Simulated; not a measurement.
The calculation used an electronic-structure code, DFT PBE, scalar-relativistic, plane waves, PAW. All cells share a 420 eV cutoff and Γ-centred k meshes spaced about 0.3 Å⁻¹ or finer (0.25 for metals, 2π included). No spin polarisation in the final relaxations.

These are static total energies at zero pressure. All come from trial cells, and lower structures may exist.

Task: Which of these relaxed structures of GaOs4 is the lowest in energy?
A.

```xyz
10
Lattice="3.8029 2.1956 3.1413 -3.8029 2.1956 3.1413 0.0000 -4.3912 3.1413" Properties=species:S:1:pos:R:3 pbc="T T T"
Ga    0.0000    0.0000    3.5979
Ga    0.0000    0.0000    5.8261
Os   -1.3072    2.1956    3.1413
Os   -1.2479   -2.2298    3.1413
Os    2.5550    0.0342    3.1413
Os    1.3072    2.1956    3.1413
Os   -2.5550    0.0342    3.1413
Os    1.2479   -2.2298    3.1413
Os    0.0000    0.0000    8.1938
Os    0.0000    0.0000    1.2302
```

B.

```xyz
5
Lattice="-3.3124 3.3124 2.1457 3.3124 -3.3124 2.1457 3.3124 3.3124 -2.1457" Properties=species:S:1:pos:R:3 pbc="T T T"
Ga    0.0000    0.0000    0.0000
Os    2.0800    2.0800    0.0000
Os    1.2325    1.2325    2.1457
Os    1.2325   -1.2325    2.1457
Os   -1.2325    1.2325    2.1457
```

C.

```xyz
5
Lattice="4.3298 0.0000 0.0000 -2.1649 3.7497 0.0000 0.0000 0.0000 5.3763" Properties=species:S:1:pos:R:3 pbc="T T T"
Ga    0.0000    0.0000    2.6882
Os    0.0000    2.4998    4.2047
Os    2.1649    1.2499    4.2047
Os    2.1649    1.2499    1.1717
Os    0.0000    2.4998    1.1717
```

D.

```xyz
5
Lattice="3.7484 -4.0408 0.0000 3.7484 4.0408 0.0000 0.0000 0.0000 2.7255" Properties=species:S:1:pos:R:3 pbc="T T T"
Ga    0.0000    0.0000    1.3628
Os    2.2120    0.0000    0.0000
Os    5.2848    0.0000    0.0000
Os    3.7484    1.5472    1.3628
Os    3.7484   -1.5472    1.3628
```

Result: D. It has space group Cmmm (No. 65); the next, C, with space group P6/mmm (No. 191), lies 20 meV/atom higher. Counting all near atoms (those within 1.25 times the shortest distance at each site; a plus sign parts nearer from farther groups; a slash parts the counts of unlike sites), the lowest has Ga 8, Os 7+1/8+1 and the next has Ga 12, Os 4+3. Even the lowest lies +0.71 eV/atom against the elements.

These runs have no spin–orbit coupling, which can matter for Os. With atoms moved at random, Cmmm (by 0.56 eV/atom) fell into a lower structure. Without a clear test, and held by symmetry: P6/mmm, I4/mmm and R-3m. Some candidate types were left out of the draw beforehand, so a known form may be missing.

Timing: 8 of the runs behind this (PBE cell relaxation; inputs of 5 to 10 atoms) took 33 s to 3.9 min of wall time each (median 70 s), on one thread of Intel Xeon at 2.7 GHz. Launch command: `dft run input.yaml --threads 1 --pin off --max-ram 2560MiB --backend cpu --events-out ev --progress --plain --runs-dir out`. The hosts were shared, and the program was a development build.
